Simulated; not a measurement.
Au, diamond: geometry optimisation

Level of theory: DFT, BLYP, plane waves (420 eV) with PAW, scalar-relativistic. (PAW data from PBE, frozen cores regenerated.)

k-point mesh 10×10×10, Fermi-Dirac smearing 0.1 eV, no spin polarisation. Cell and atoms relax.

Starting structure:

```yaml
crystal:
  lattice:
    - [0.00000, 2.83943, 2.83943]
    - [2.83943, 0.00000, 2.83943]
    - [2.83943, 2.83943, 0.00000]
  atoms:
    - { symbol: Au, position: [0.12500, 0.12500, 0.12500] }
    - { symbol: Au, position: [0.87500, 0.87500, 0.87500] }
```

Question: What cell does the relaxation end in?

Answer: Fd-3m with a = 6.308 Å; 31.38 Å³ per atom against 22.89 at the start (37.1 %).

Question: How much energy does the relaxation gain?

Answer: 616.2 meV per atom.

Path of the relaxation (the plane waves are chosen anew near the end, which can shift the energy a little):

| step | E − E(final) (meV/atom) | V (Å³/atom) | P (GPa) | max force (eV/Å) |
| --- | --- | --- | --- | --- |
| 0 | 616.23 | 22.892 | 32.94 | 0.000 |
| 1 | 153.65 | 26.406 | 12.00 | 0.000 |
| 2 | 31.84 | 28.944 | 4.12 | 0.000 |
| 3 | 8.82 | 30.476 | 0.90 | 0.000 |
| 4 | 7.51 | 30.979 | 0.01 | 0.000 |
| 5 | 0.67 | 30.979 | 0.55 | 0.000 |
| 6 | 0.08 | 31.296 | 0.11 | 0.000 |
| 7 | 0.07 | 31.377 | 0.00 | 0.000 |
| 8 | 0.00 | 31.377 | 0.00 | 0.000 |

The BLYP relaxation behind this (2 atoms in its input) took 14 s on 2 threads (processor not recorded). The program was a development build.
